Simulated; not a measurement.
Notes on Rb2SeBr6

```
Br Se Rb
1.0
     0.00000    5.35252    5.35252
     5.35252    0.00000    5.35252
     5.35252    5.35252    0.00000
Br Se Rb
6 1 2
Direct
  0.75180 0.24820 0.24820
  0.24820 0.75180 0.24820
  0.24820 0.75180 0.75180
  0.75180 0.24820 0.75180
  0.24820 0.24820 0.75180
  0.75180 0.75180 0.24820
  0.00000 0.00000 0.00000
  0.25000 0.25000 0.25000
  0.75000 0.75000 0.75000
```

The numbers come from plane-wave PAW DFT: PBE, no spin polarisation, 420 eV, 4×4×4 Γ-centred k points, fermi-dirac occupations (width 0.1 eV). Nothing was relaxed.

**Band edges.** Within 0.7 eV of the edges, the states project mainly on Br p (97 %) below the gap and on Br p (50 %) and Se p (44 %) above it.
**Formation energy.** -0.92 eV an atom against the elements' usual phases (free molecules for gases, crystals otherwise, with no correction for O₂ or N₂), so it is bound against them; other compounds may still compete. Relaxing would lower it.
**Electronic structure.** The gap is 1.38 eV, indirect (the least direct gap found is 1.72 eV).
**Forces.** The largest is on Br6 (and as large on other atoms): 0.41 eV/Å, components (0.00, 0.00, 0.41). It makes 0° with the line to a nearest neighbour, Se7 at 2.66 Å, pointing towards it.
**Contacts.** Br–Se at 2.66 Å: least valence density 0.40 e/Å³ and ELF 0.52 there. Rb–Br at 3.78 Å: least valence density 0.04 e/Å³ and ELF 0.02 there, so no covalent bond. These are pseudo-fields; inside the PAW spheres they differ from the all-electron ones.

Origin: a known structure type with other elements, at an estimated volume, so it need not be a known compound.

The run behind this (9 atoms in its input) needed 76 s of wall time on one thread (processor not recorded). The program was a development build.
